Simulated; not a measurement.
Theory: DFT PBE, scalar-relativistic, plane waves, PAW. Each cell gets a short relaxation within its symmetry: 420 eV, a coarse mesh through Γ, smearing of 0.2 eV, at most 16 steps to 0.08 eV/Å and 0.8 GPa. Magnetic atoms start with parallel moments. Energies are free energies per atom, good to about 0.1 eV/atom between metallic cells, end volumes are rough, and groups of ends are read at 0.1 Å.

Two unrelaxed guesses for Gd3O5:

A.

```
Gd O
1.0
    -3.13810    3.13810    3.13810
     3.13810   -3.13810    3.13810
     3.13810    3.13810   -3.13810
Gd O
3 5
Direct
  0.00000 0.50000 0.50000
  0.50000 0.50000 0.00000
  0.50000 0.00000 0.50000
  0.00000 0.00000 0.00000
  0.00000 0.00000 0.50000
  0.00000 0.50000 0.00000
  0.50000 0.00000 0.00000
  0.50000 0.50000 0.50000
```

B.

```
Gd O
1.0
     3.36093    0.00000    0.00000
     0.00000    3.36093    0.00000
     0.00000    0.00000   11.77922
Gd O
3 5
Direct
  0.50000 0.50000 0.12500
  0.50000 0.50000 0.87500
  0.00000 0.00000 0.50000
  0.00000 0.00000 0.25000
  0.00000 0.00000 0.75000
  0.00000 0.00000 0.00000
  0.50000 0.50000 0.37500
  0.50000 0.50000 0.62500
```

Task: Does the order of the two change on relaxation?

Result: As given, A is lower by 0.23 eV/atom. Relaxed, B is lower by 0.64 eV/atom, so the order turns round. A goes from Im-3m at 15.5 Å³/atom to Im-3m at 12.4 Å³/atom and gains 0.23 eV/atom. B goes from P4/mmm at 16.6 Å³/atom to P4/mmm at 13.6 Å³/atom and gains 1.11 eV/atom. The closest pair in A goes from Gd–O and O–O at 2.72 Å to Gd–O and O–O at 2.52 Å. The closest pair in B goes from Gd–O and O–O at 2.80 Å to Gd–O at 2.17 Å. At the end: counting O atoms around Gd (those within 1.25 times the shortest such distance or 1.15 times the sum of covalent radii; a plus sign parts nearer from farther groups; a slash parts the counts of unlike sites), A has Gd 8+2 and B has Gd 5+4/8+2. The lowest end among all the guesses of this search lies 0.26 eV/atom under the better of the two.

The 4f shell of Gd is treated without a Hubbard U, which places its levels poorly. Other magnetic orders may lie lower.

Of two of the runs behind this (PBE cell relaxation; inputs of 8 atoms), the shorter needed 75 s of wall time and the longer 3.1 min, on one thread of Intel Xeon Platinum 8259CL (Skylake/Cascade Lake). Launch command: `dft run input.yaml --threads 1 --pin off --max-ram 2560MiB --backend cpu --events-out ev --progress --plain --runs-dir out`. The hosts were shared, and the program was a development build.
